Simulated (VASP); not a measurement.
A run of VASP 6.6.1:

The input INCAR:

```
PREC = Accurate
ENCUT = 520
EDIFF = 1E-7
ISMEAR = 0
SIGMA = 0.1
LREAL = False
LASPH = True
NELM = 60
ALGO = Fast
ISIF = 3
LWAVE = False
LCHARG = False
GGA = PE
IBRION = 2
NSW = 80
EDIFFG = -0.002
PSTRESS = 450.0
```

KPOINTS

```
Automatic mesh
0
Gamma
  20 20 20
```

Contents of POSCAR:

```
CdO                                     
1.0
    2.7425664932      0.0000000000     -0.0000000000
    0.0000000000      2.7425664932     -0.0000000000
    0.0000000000      0.0000000000      2.7425664932
  Cd              O             
     1     1
Direct
     0.0000000000000000    0.0000000000000000    0.0000000000000000
     0.5000000000000000    0.5000000000000000    0.5000000000000000
```

Potentials or basis: VASP PAW PBE potentials, release 64 (Cd, O).

The run is started by

```sh
$ cat potpaw_PBE.64/Cd/POTCAR potpaw_PBE.64/O/POTCAR > POTCAR
$ mpirun -np 1 vasp_std > vasp.out
```

Hardware: 1 thread of Intel(R) Xeon(R) Platinum 8259CL CPU @ 2.50GHz (Skylake/Cascade Lake) (shared host).

How long does it take, and how much memory?

Wall time 110 s on 1 thread of Intel(R) Xeon(R) Platinum 8259CL CPU @ 2.50GHz (Skylake/Cascade Lake) (shared host), peak memory 0.2 GiB. Counts: scf iterations 27, k points 286, ion steps 3.
